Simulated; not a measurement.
**A trial form of Si₄Cl**

All numbers below come from DFT PBE, scalar-relativistic, plane waves, PAW. Cutoff 420 eV, Gaussian smearing, Γ-centred meshes. Cell and atoms relax first on a coarse mesh, the cell is then made exact in the group found at 0.06 to 0.08 Å, and last on a converged mesh; the steps can't lower the symmetry of their start. No spin polarisation.

The guess for Si₄Cl was proposed by analogy with related compounds (R-3m, No. 166). Its size is a guess.

```
Si Cl
1.0
     1.93500    1.11717   17.10000
    -1.93500    1.11717   17.10000
     0.00000   -2.23435   17.10000
Si Cl
8 2
Direct
  0.23400 0.23400 0.23400
  0.62850 0.62850 0.62850
  0.58260 0.58260 0.58260
  0.02290 0.02290 0.02290
  0.97710 0.97710 0.97710
  0.76600 0.76600 0.76600
  0.37150 0.37150 0.37150
  0.41740 0.41740 0.41740
  0.19400 0.19400 0.19400
  0.80600 0.80600 0.80600
```

Energies over the elements count from the elements' standard structures at the same level (Cl₂ as a molecule), with no fitted energy shifts.

**Question.** Where does the relaxation end?

**Answer.** The symmetry stays R-3m (No. 166). The volume per atom grows by 5.5 %, from 22.2 to 23.4 Å³. The shortest distance goes from 2.05 Å (Si–Cl) to 2.08 Å (Si–Cl). Conventional cell: a = 3.882 Å, c = 53.758 Å. Around Si on its first site lie 1 Cl at 2.08 Å and 3 Si at 2.37 Å; around Si on its second site lie 4 Si at 2.37 Å; around Si on its third site lie 4 Si at 2.37 Å; Si on its fourth site is surrounded by 4 Si at 2.37 Å; Cl has 1 Si at 2.08 Å.

Space group R-3m:H (No. 166). a = 3.882 Å, b = 3.882 Å, c = 53.758 Å, α = 90.00°, β = 90.00°, γ = 120.00°
```csv
atom,site,symmetry,x,y,z
Si,6c,3m,0.3333,0.6667,0.9051
Si,6c,3m,0.6667,0.3333,0.9634
Si,6c,3m,0.6667,0.3333,0.9193
Si,6c,3m,0.3333,0.6667,0.6887
Cl,6c,3m,0.3333,0.6667,0.8664
```

**Question.** Give its energy and gap.

**Answer.** The formation energy is −0.286 eV/atom. The gap on the 12×12×12 mesh of the 10-atom cell is 0.88 eV.

A negative formation energy is needed for stability but isn't enough: competing phases decide.

The last run used Gaussian smearing of 0.02 eV. No dispersion correction is applied, so the spacing and binding between layers, chains or molecules are poorly described. Kohn–Sham gaps at this level usually fall short of measured ones. A later test with randomly moved atoms came back to the same energy, though modes that don't fit the test's cell weren't probed.

Time and hardware: of two of the runs behind this (PBE cell relaxation; inputs of 10 atoms), the shorter needed 21 s of wall time and the longer 5.3 min, on one thread of Intel Xeon 6975P-C (Granite Rapids). Launch command: `dft run input.yaml --threads 1 --pin off --max-ram 2560MiB --backend cpu --events-out ev --progress --plain --runs-dir out`. The hosts were shared, and the program was a development build.
